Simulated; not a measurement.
A crystal in the rock salt structure was computed with PBE (plane waves, PAW datasets (generated hard set); cutoff 700 eV), no spin polarisation, no spin–orbit coupling, Fermi–Dirac smearing of 0.061 eV, k-spacing 0.11 to 0.12 Å⁻¹. It has a₀ = 4.860 Å and B₀ = 134 GPa.

Q: Which is it?
A. CuO
B. SmO
C. ZnO
D. MnO
E. CaO

A: B. The five: SmO 4.860 Å, 134 GPa; ZnO 4.329 Å, 165 GPa; MnO 4.105 Å, 244 GPa; CuO 4.244 Å, 177 GPa; CaO 4.831 Å, 105 GPa.

Model structures, not the usual forms at ambient conditions (metastable or hypothetical): ZnO, CuO. The real material (MnO) is magnetic: without spin this is a model state, and volume, stiffness and gap can lie far from those of the magnetic ground state. Spin polarisation is left out, and a magnetic state may lie lower for CuO. The open f shell of SmO is treated without spin here, so this is a model state and not the ground state.
